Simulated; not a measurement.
The following input was run with an electronic-structure code.

```yaml
crystal:
  lattice:
    - [-3.970397, 3.946957, -3.943949]
    - [3.981722, 3.951854, 3.937521]
    - [3.970262, -3.940529, -3.937386]
  atoms:
    - { symbol: Rh, position: [0.7448778059, 0.5065101137, 0.7615065428] }
    - { symbol: Rh, position: [0.504649192, 0.7365513272, 0.7393180038] }
    - { symbol: Rh, position: [0.7430529054, 0.7475233122, 0.4991690272] }
    - { symbol: Rh, position: [0.9961054983, 0.0005935625, 0.0022956233] }
    - { symbol: Ir, position: [0.2586363406, 0.2494511485, 0.5056009539] }
    - { symbol: Ir, position: [0.2544541071, 0.496494901, 0.2531276965] }
    - { symbol: Ir, position: [0.9970035943, 0.7519038898, 0.2490465816] }
    - { symbol: Ir, position: [0.5071851748, 0.4981447043, 0.9971543014] }
    - { symbol: Pt, position: [0.2470365419, 0.0011215817, 0.7450370254] }
    - { symbol: Pt, position: [0.006106552, 0.2467632586, 0.7577308767] }
    - { symbol: Pt, position: [0.4943043353, 0.9905453461, 0.5060547488] }
    - { symbol: Pt, position: [0.7583545449, 0.25560055, 0.9962156017] }
    - { symbol: Au, position: [0.0030427564, 0.5031660116, 0.5030070399] }
    - { symbol: Au, position: [0.7518670945, 0.9963052642, 0.248955544] }
    - { symbol: Au, position: [0.4994700473, 0.251758069, 0.2530097074] }
    - { symbol: Au, position: [0.2469495488, 0.7460766542, 0.9991068718] }
basis:
  ecutwfc: 420
kpoints:
  mp_grid: { grid: [6, 6, 6] }
hamiltonian:
  xc: pbe
scf:
  occupations: { method: gaussian, width: 0.1 }
  n_extra_bands: 8
output:
  forces: true
  stress: true
  eigenvalues: true
  populations: true
  dos:
    method: { smearing: { sigma: 0.1, scheme: gaussian } }
    projected: true
    de: 0.02
```

Command:
```bash
dft run input.yaml --threads 4 --pin off --max-ram 9216MiB --backend cpu --events-out ev --progress --plain --runs-dir out
```

The calculation used an electronic-structure code, DFT PBE, scalar-relativistic, plane waves, PAW.

Abridged output:

```
scf.n_extra_bands = 8 over 142 filled bands (N_el = 284.0): the run solves 150 bands
Pseudopotentials: kind: paw
Pseudopotential: Rh, paw, valence charge 17, recommended cutoff 420 eV (normal)
Pseudopotential: Ir, paw, valence charge 17, recommended cutoff 420 eV (normal)
Pseudopotential: Pt, paw, valence charge 18, recommended cutoff 420 eV (normal)
Pseudopotential: Au, paw, valence charge 19, recommended cutoff 420 eV (normal)
Functional definition: PBE
Crystal: 16 atoms, lattice volume = 247.517 Å³
Basis set: ecut = 420 eV, 4871 PW (Γ), exchange–correlation on 96×96×96 points (8 copies of the dense FFT grid, shifted against one another)
Bands: 150, of which v1, the nominal top of the filled ones, is band 142 counted from 1 (141 counted from 0)
Symmetry: 1 space group operations
Space group: P1 (ITA 1), of the structure as read, at distance tolerance 6.3e-5 Å
k-points: 112 of 216 (time reversal used)
Initial density: superposition of atomic densities (neutral atoms: chi_scale 0, normalization atom), corrected by the library's trained network
Initial wavefunctions: pseudopotential atomic-orbital guess
Functional: x = pbe(κ = 0.804, μ = 0.21951497), c = pbe(β = 0.06672455)
SCF iter   1: F=—  HF=-176039.737114 eV  |F-HF|=—  |Δ(HF+E_count)|=         —  Δρ=1.04e-2  dr2=3.70e-1  ethr=1.77e-3  ⟨swp⟩=4.3  Hψ=51330  notcnv=0
SCF iter   2: F=—  HF=-176039.728218 eV  |F-HF|=—  |Δ(HF+E_count)|=   8.90e-3  Δρ=4.72e-3  dr2=8.83e-2  ethr=1.30e-4  ⟨swp⟩=1.0  Hψ=21280  notcnv=0
SCF iter   3: F=—  HF=-176039.722766 eV  |F-HF|=—  |Δ(HF+E_count)|=   5.45e-3  Δρ=9.02e-4  dr2=4.55e-3  ethr=3.11e-5  ⟨swp⟩=1.8  Hψ=18057  notcnv=0
SCF iter   4: F=—  HF=-176039.722139 eV  |F-HF|=—  |Δ(HF+E_count)|=   6.26e-4  Δρ=2.64e-4  dr2=3.23e-4  ethr=1.60e-6  ⟨swp⟩=2.1  Hψ=25194  notcnv=0
SCF iter   5: F=—  HF=-176039.722094 eV  |F-HF|=—  |Δ(HF+E_count)|=   4.55e-5  Δρ=8.95e-5  dr2=3.76e-5  ethr=1.14e-7  ⟨swp⟩=2.0  Hψ=25332  notcnv=0
SCF iter   6: F=—  HF=-176039.721522 eV  |F-HF|=—  |Δ(HF+E_count)|=   5.72e-4  Δρ=3.11e-5  dr2=2.37e-6  ethr=1.32e-8  ⟨swp⟩=2.0  Hψ=25560  notcnv=0
SCF iter   7: F=—  HF=-176039.721522 eV  |F-HF|=—  |Δ(HF+E_count)|=   9.82e-8  Δρ=6.97e-6  dr2=1.61e-7  ethr=8.33e-10  ⟨swp⟩=2.7  Hψ=29867  notcnv=0
SCF iter   8: F=-176039.721522 eV  HF=-176039.721522 eV  |F-HF|=7.86e-9  |Δ(HF+E_count)|=   8.12e-9  Δρ=2.21e-6  dr2=1.39e-8  ethr=3.52e-11  ⟨swp⟩=3.8  Hψ=51135  notcnv=0
SCF 1 converged in 8 iterations: F = -176039.721522 eV  dr2 = 1.39e-8
SCF converged after 8 iterations
Free energy (F): -176039.721522 eV
Harris-Foulkes:  -176039.721522 eV  (|F-HF|=7.86e-9)
Internal energy: -176039.604497 eV  (E = F + TS)
E sigma→0 (E₀):  -176039.663009 eV
Entropy (-TS):   -0.117025 eV (-7.314 meV/atom)
Fermi energy:    22.027814 eV
--- Per-component energies (eV) ---
  E_band       = -2240.629063
  E_kinetic    = 9743.634273
  E_local      = -23830.128014  (includes V_loc(G=0)·N_el)
  E_nonlocal   = 2804.983840
  E_hartree    = 9135.957689
  E_xc         = -3914.970568
  E_vxc        = -4622.105046  (∫ρ·V_xc dr)
  E_paw        = -127882.089002  (= ΣΔE_a)
  E_vpaw       = -4608.941059  (= ΣTr[D̂ρ^β])
  E_aug_tail   = 0.010294  (compensation charges beyond the density's cutoff)
  E_ewald      = -42097.003009
  E_smearing   = -0.117025  (= −TS)
--- Forces (eV/Å), atoms counted from 1 ---
  atom   1  Rh     0.05434903    -0.03708772     0.04394349
  atom   2  Rh    -0.06585597     0.02313934    -0.03640729
  atom   3  Rh    -0.00526781    -0.00972810     0.01551969
  atom   4  Rh    -0.00535717    -0.00144758     0.00532122
  atom   5  Ir     0.00797438     0.01716522    -0.03503141
  atom   6  Ir     0.00025801    -0.00579887    -0.02579261
  atom   7  Ir     0.00533122    -0.00251387     0.02681768
  atom   8  Ir    -0.02217269     0.01097156    -0.00218549
  atom   9  Pt     0.01002779     0.03890566     0.02696216
  atom  10  Pt     0.00179126    -0.01363471    -0.03349265
  atom  11  Pt     0.03334589    -0.00498195     0.00901414
  atom  12  Pt    -0.02276374    -0.00382451     0.00013566
  atom  13  Au    -0.01168977    -0.01723151     0.00396451
  atom  14  Au     0.04439675     0.00195920     0.01362734
  atom  15  Au    -0.02599646     0.00117028     0.00150629
  atom  16  Au     0.00162863     0.00292219    -0.01390427
--- Stress (GPa, compression-positive) ---
        0.051166      -0.249890       0.213352
       -0.249890      -0.045722       0.085363
        0.213353       0.085363       0.138817
  P = ⅓ Tr σ = 0.0481 GPa (0.481 kbar)
--- Band table (eV; the first three rows and the last of 112) ---
  k-point 0: bands = ["-83.7100", "-83.7013", "-83.6376", "-83.6282", "-76.4657", "-76.4565", "-76.4105", "-76.4035", "-70.3555", "-70.3446", "-70.3346", "-70.3263", "-56.5163", "-56.4892", "-56.4395", "-56.4285", "-35.2060", "-35.1717", "-35.1641", "-35.1426", "-35.1320", "-35.1235", "-35.1160", "-35.0887", "-35.0707", "-35.0635", "-35.0548", "-35.0069", "-30.7936", "-30.7822", "-30.7534", "-30.6976", "-30.6954", "-30.6586", "-30.6407", "-30.6131", "-30.6027", "-30.5809", "-30.5761", "-30.5089", "-27.3708", "-27.3389", "-27.2945", "-27.2573", "-27.2374", "-27.2241", "-27.1526", "-27.1327", "-27.1284", "-27.1138", "-27.0978", "-27.0640", "-24.5623", "-24.5196", "-24.4489", "-24.4247", "-24.3 ...
  k-point 1: bands = ["-83.7100", "-83.7012", "-83.6376", "-83.6282", "-76.4657", "-76.4565", "-76.4105", "-76.4035", "-70.3553", "-70.3447", "-70.3352", "-70.3259", "-56.5163", "-56.4892", "-56.4395", "-56.4285", "-35.2057", "-35.1726", "-35.1643", "-35.1430", "-35.1319", "-35.1237", "-35.1150", "-35.0873", "-35.0731", "-35.0647", "-35.0504", "-35.0087", "-30.7938", "-30.7821", "-30.7534", "-30.6974", "-30.6954", "-30.6587", "-30.6409", "-30.6131", "-30.6025", "-30.5809", "-30.5760", "-30.5089", "-27.3698", "-27.3398", "-27.2976", "-27.2650", "-27.2386", "-27.2098", "-27.1517", "-27.1309", "-27.1265", "-27.1151", "-27.0991", "-27.0686", "-24.5624", "-24.5192", "-24.4483", "-24.4248", "-24.3 ...
  k-point 2: bands = ["-83.7100", "-83.7012", "-83.6376", "-83.6281", "-76.4657", "-76.4565", "-76.4105", "-76.4035", "-70.3547", "-70.3449", "-70.3362", "-70.3251", "-56.5163", "-56.4892", "-56.4395", "-56.4285", "-35.2051", "-35.1744", "-35.1647", "-35.1437", "-35.1318", "-35.1239", "-35.1134", "-35.0840", "-35.0766", "-35.0671", "-35.0424", "-35.0133", "-30.7940", "-30.7819", "-30.7534", "-30.6971", "-30.6955", "-30.6589", "-30.6411", "-30.6132", "-30.6023", "-30.5810", "-30.5759", "-30.5089", "-27.3678", "-27.3416", "-27.3040", "-27.2727", "-27.2393", "-27.1904", "-27.1470", "-27.1276", "-27.1248", "-27.1148", "-27.1023", "-27.0801", "-24.5627", "-24.5184", "-24.4471", "-24.4249", "-24.3 ...
  k-point 111: bands = ["-83.7100", "-83.7012", "-83.6376", "-83.6281", "-76.4656", "-76.4565", "-76.4109", "-76.4031", "-70.3537", "-70.3457", "-70.3374", "-70.3242", "-56.5163", "-56.4892", "-56.4395", "-56.4285", "-35.2051", "-35.1750", "-35.1654", "-35.1441", "-35.1317", "-35.1241", "-35.1125", "-35.0813", "-35.0783", "-35.0685", "-35.0378", "-35.0166", "-30.8017", "-30.7737", "-30.7537", "-30.7157", "-30.6840", "-30.6612", "-30.6320", "-30.6175", "-30.5870", "-30.5857", "-30.5699", "-30.5212", "-27.3663", "-27.3432", "-27.3363", "-27.2379", "-27.2081", "-27.1911", "-27.1738", "-27.1374", "-27.1293", "-27.1081", "-27.1006", "-27.0802", "-24.5623", "-24.5182", "-24.4465", "-24.4244", "-24 ...
--- Löwdin populations: 16 sites ---
  site symbol q [e]
     0     Rh     17.0184
     1     Rh     17.0180
     2     Rh     17.0377
     3     Rh     17.0377
     4     Ir     16.8032
     5     Ir     16.8039
     6     Ir     16.8082
     7     Ir     16.8049
     8     Pt     17.9069
     9     Pt     17.9080
    10     Pt     17.8917
    11     Pt     17.8921
    12     Au     18.6462
    13     Au     18.6338
    14     Au     18.6331
    15     Au     18.6457
  spilling = 0.008840 (of n_electrons = 284.000000)
```

The run converged.

It took 49 s on 4 threads of AMD EPYC 9R45 96-Core Processor (Zen 5), with other jobs on the host, peak memory 3.2 GiB.

Spin-orbit coupling is left out, which matters for the bands of heavy elements.